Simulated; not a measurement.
**CaInSb: reading a single point**

```
CELL_PARAMETERS angstrom
7.35982 0.00000 0.00000
0.00000 7.04541 0.00000
-3.48181 0.00000 6.82459
ATOMIC_POSITIONS crystal
Sb 0.34000 0.38670 0.60530
Sb 0.66000 0.88670 0.89470
Sb 0.66000 0.61330 0.39470
Sb 0.34000 0.11330 0.10530
Ca 0.81270 0.35850 0.06620
Ca 0.18730 0.85850 0.43380
Ca 0.18730 0.64150 0.93380
Ca 0.81270 0.14150 0.56620
In 0.03780 0.19560 0.38960
In 0.96220 0.69560 0.11040
In 0.96220 0.80440 0.61040
In 0.03780 0.30440 0.88960
```

Method: PBE, no spin polarisation; PAW, plane waves to 420 eV, 4×4×4 Γ-centred mesh, cold occupations (width 0.021 eV), atoms fixed.

(1) What happens at the Fermi level?

(2) What do density and ELF say about some of the short contacts?

(3) What does the stress say?

(4) How is the charge shared?

(5) Which atom feels the largest force, and which way?

(6) What is the formation energy?

Origin: a known structure type with other elements, at an estimated volume, so it need not be a known compound. Caveats: atoms or cell far from equilibrium.

Results:

(1) It is a metal, with about 4.9 states/eV a cell as the mean within 0.25 eV of the Fermi level, mostly Sb p (48 %) and In p (32 %).

(2) Sb–In at 2.48 Å: least valence density 0.55 e/Å³ and ELF 0.45 there. Ca–In at 2.54 Å: least valence density 0.33 e/Å³ and ELF 0.19 there. These are pseudo-fields; inside the PAW spheres they differ from the all-electron ones.

(3) The pressure is 15.4 GPa (compression positive), so with the atoms held at these fractions the cell would first expand; the forces are large, so a full relaxation may end otherwise. The principal stresses 10.4, 15.3, 20.5 GPa differ, so its shape would change too.

(4) Bader charges in e: Ca +1.15, In -0.51, Sb -0.64. In the mean Ca gives up most and Sb takes most.

(5) The largest is on Ca6 (and as large on other atoms): 5.32 eV/Å, components (4.76, -0.97, 2.16). It makes 117° with the line to a nearest neighbour, In10 at 2.54 Å.

(6) 0.83 eV an atom against the elements' usual phases (free molecules for gases, crystals otherwise, with no correction for O₂ or N₂), so at this geometry it isn't bound against them. Relaxing would lower it.

The run behind this (12 atoms in its input) took 4.7 min on one thread (processor not recorded). The program was a development build.
